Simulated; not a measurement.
Forms of MgSi3N2: one energy to predict

The calculation used an electronic-structure code, DFT PBE, scalar-relativistic, plane waves, PAW. All cells share a 420 eV cutoff and Γ-centred k meshes spaced at most about 0.3 Å⁻¹ (about 0.25 or finer for metals, 2π included). No spin polarisation.

Temperature and zero-point effects are left out. Rows are sorted by volume; energies count from the lowest form computed. Coordination counts N atoms around Mg and Si (those within 1.25 times the shortest such distance or 1.15 times the sum of covalent radii; the shortest distance is added where it is long for a bond; a slash parts the counts of unlike sites). The table shows 5 of 6 forms computed.

```csv
row,form,source,atoms,coordination,V (Å³/atom),gap on mesh (eV),ΔE (meV/atom)
1,P6/mmm,invented,6,"Mg 6 from 3.2 Å, Si 4",12.2,0,407
2,R-3m,invented,6,"Mg 2, Si 1/6 from 2.8 Å",13.6,0,441
3,R-3m,invented,6,"Mg 6 from 3.0 Å, Si 2",15.9,0,?
4,P6mm,invented,6,"Mg 12 from 3.6 Å, Si 2",16.9,0,149
5,Fmmm,invented,6,"Mg 4 from 3.4 Å, Si 2/4 from 3.4 Å",18.0,0,0
```

The cell of row 3:

```cif
data_structure
_symmetry_space_group_name_H-M 'R-3m:H'
_symmetry_Int_Tables_number 166
_cell_length_a 4.7376
_cell_length_b 4.7376
_cell_length_c 14.6861
_cell_angle_alpha 90.000
_cell_angle_beta 90.000
_cell_angle_gamma 120.000
_cell_volume 285.46
loop_
_atom_site_label
_atom_site_type_symbol
_atom_site_symmetry_multiplicity
_atom_site_Wyckoff_symbol
_atom_site_fract_x
_atom_site_fract_y
_atom_site_fract_z
_atom_site_occupancy
Mg1 Mg 3 a 0.00000 0.00000 0.00000 1
Si1 Si 9 d 0.83333 0.16667 0.16667 1
N1 N 6 c 0.66667 0.33333 0.07766 1
```

**Question.** Estimate the missing energy, and say where the row ranks.

**Answer.** 0.42 eV/atom, which puts it above row 1 and below row 2. The shortest distance is 1.89 Å (Si–N) in row 3 and 1.63 Å (Si–N) in the lowest form (row 5). Row 3 holds Si–Si nets (shortest 2.37 Å); the lowest form (row 5) holds Si–Si units of three or more atoms (shortest 2.25 Å).

An observed structure of this formula, if there is one, may be missing.

For metals, differences of a few meV/atom aren't resolved. Weakly bound directions are ill-defined at this level, which has no dispersion term (P6mm), and this can change margins and order among such cells. Cells relaxed within their symmetry can be saddle points. Some structure types and database cells were kept out of the candidates from the start, so a known form may be missing.
